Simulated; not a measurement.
TiSn₃O₈ on the sites of tetragonal HfO2 (relaxed group Pmm2) (it has left that coordination) was relaxed with 3 functionals, cell and atoms free, the symmetry of the start kept (meshes: PBE 8×4×6, r2SCAN 8×4×4, PBEsol 8×4×4). All values are calculated for a non-magnetic cell, which may be hypothetical.

The r2SCAN result:
```
Sn O Ti
1.0
     3.37108    0.00000    0.00000
     0.00000    7.28895    0.00000
     0.00000    0.00000    5.39984
Sn O Ti
3 8 1
Direct
  0.50000 0.25177 0.48241
  0.00000 0.00000 0.01092
  0.50000 0.74823 0.48241
  0.50000 0.00000 0.31361
  0.00000 0.25596 0.17144
  0.00000 0.26260 0.67799
  0.50000 0.00000 0.81356
  0.50000 0.50000 0.32399
  0.00000 0.74404 0.17144
  0.00000 0.73740 0.67799
  0.50000 0.50000 0.86167
  0.00000 0.50000 0.01257
```

It is orthorhombic, Pmm2 (No. 25); a = 3.371 Å, b = 7.289 Å, c = 5.400 Å in the conventional setting, 11.06 Å³ an atom. Sn has 6 O at 1.99–2.38 Å; Sn has 6 O at 1.99–2.35 Å; O has 4 Sn at 2.05–2.35 Å; O has 1 Ti at 1.97 Å and 3 Sn at 2.06–2.38 Å; O has 2 Sn at 1.99 Å; Ti has 6 O at 1.87–2.38 Å; O has 2 Sn at 2.00 Å and 2 Ti at 2.38 Å (further sites aren't listed).

Task: How does the cell change with PBEsol?

Result: a = 3.392 Å, b = 7.254 Å, c = 5.356 Å; the volume differs by -0.7 % from r2SCAN's. Around Sn lie 7 O at 2.01–2.51 Å; around Sn lie 6 O at 2.02–2.34 Å; around O lie 4 Sn at 2.06–2.34 Å (further sites aren't listed).

Task: How does the cell change with PBE?

Result: a = 3.336 Å, b = 7.537 Å, c = 5.588 Å; the volume differs by +5.9 % from r2SCAN's. Around Sn lie 6 O at 2.00–2.37 Å; around Sn lie 6 O at 2.00–2.35 Å; around O lie 4 Sn at 2.09–2.35 Å (further sites aren't listed).

Task: Held at the r2SCAN cell, what mean stress does PBE find, and does its sign point to its own minimum?

Result: Yes. PBE +7.63 GPa, and its relaxed volume is +5.9 % from r2SCAN's. Compression counts positive, so a positive stress asks for a larger cell.

Wall-clock times with 12 atoms in the input: PBE band structure, 10 s; r2SCAN relaxation, 27 s; PBEsol relaxation, 38 s; PBE relaxation, 1.9 min. They ran on one NVIDIA H100 GPU, with 2 threads of AMD EPYC 7R13 (Zen 3). Each time covers all that its run computed. The hosts were shared, so the times are rough. The program was a development build.
